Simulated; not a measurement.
**Pressure against volume in Bi₃O**

It was reached by relaxing an invented guess, and it needn't be the stable form of this composition.

All numbers below come from DFT PBE, scalar-relativistic, plane waves, PAW. Cutoff 420 eV, Γ-centred 8×8×4 mesh (8-atom cell), Gaussian smearing of 0.10 eV, no spin polarisation.

```yaml
crystal:
  lattice:
    - [4.02698, 0.00000, 0.00000]
    - [0.00000, 4.02698, 0.00000]
    - [0.00000, 0.00000, 12.88802]
  atoms:
    - { symbol: Bi, position: [0.50000, 0.00000, 0.90241] }
    - { symbol: Bi, position: [0.00000, 0.50000, 0.09759] }
    - { symbol: Bi, position: [0.50000, 0.00000, 0.60229] }
    - { symbol: Bi, position: [0.00000, 0.50000, 0.72359] }
    - { symbol: Bi, position: [0.00000, 0.50000, 0.39771] }
    - { symbol: Bi, position: [0.50000, 0.00000, 0.27641] }
    - { symbol: O, position: [0.50000, 0.50000, 0.00000] }
    - { symbol: O, position: [0.00000, 0.00000, 0.00000] }
```

The cell was set to several volumes, with shape and atoms relaxed at each where symmetry leaves them free. Pressure is positive in compression, and energies count from the lowest row. No row has a gap on its mesh.

```csv
row,V (Å³/atom),P (GPa),ΔE (meV/atom)
1,22.990,7.58,57.5
2,23.774,?,?
3,24.557,2.53,9.9
4,25.341,0.88,2.1
5,26.125,0.00,0.0
6,26.909,-0.76,2.3
7,27.692,-1.28,7.2
8,28.737,-1.47,16.3
```

Task: Find B = −V·ΔP/ΔV from rows 4 and 6 and from rows 1 and 3, and from the two its slope B′ and its value B0 at zero pressure.

Result: Rows 4 and 6 give −(25.341 + 26.909)/2 × (-0.76 − (0.88))/(26.909 − 25.341) = 27.3 GPa at a mean pressure of 0.06 GPa. Rows 1 and 3 give −(22.990 + 24.557)/2 × (2.53 − (7.58))/(24.557 − 22.990) = 76.6 GPa at a mean pressure of 5.05 GPa. So B′ = (76.6 − 27.3)/(5.05 − (0.06)) = 9.88 and B0 = 27.3 − 9.88 × (0.06) = 26.7 GPa. A third-order Birch–Murnaghan fit to all the energies gives B0 = 30.6 GPa and B′ = 12.9.

Task: Estimate the pressure and energy of row 2.

Result: From row 5, V0 = 26.125 × (1 + (0.00)/26.7) = 26.125 Å³/atom. Murnaghan's form P = (B0/B′)·[(V0/V)^B′ − 1] gives (26.7/9.88) × [(26.125/23.774)^9.88 − 1] = 4.16 GPa; the computed pressure is 4.80 GPa, so the estimate is off by -0.64 GPa. The work of compression from row 3, with the mean of the two pressures, gives ΔE = 9.9 + (4.16 + 2.53)/2 × (24.557 − 23.774)/160.2 × 1000 = 26.2 meV/atom (1 eV/Å³ = 160.2 GPa); the computed value is 27.6 meV/atom.

These runs have no spin–orbit coupling, which can matter for Bi. All volumes keep the k mesh of the relaxed cell. A later test with randomly moved atoms came back to the same energy, though modes that don't fit the test's cell weren't probed.

Wall times with 8 atoms in the input, where recorded: PBE cell relaxation (2 runs), 1.8 to 4.2 min each; PBE fixed-volume relaxation (7 runs), 2.1 to 4 min each. They ran on one thread of Arm Neoverse V1. Launch command: `dft run input.yaml --threads 1 --pin off --max-ram 2560MiB --backend cpu --events-out ev --progress --plain --runs-dir out`. This isn't a like-for-like benchmark. The hosts were shared with other jobs. The program was a development build.
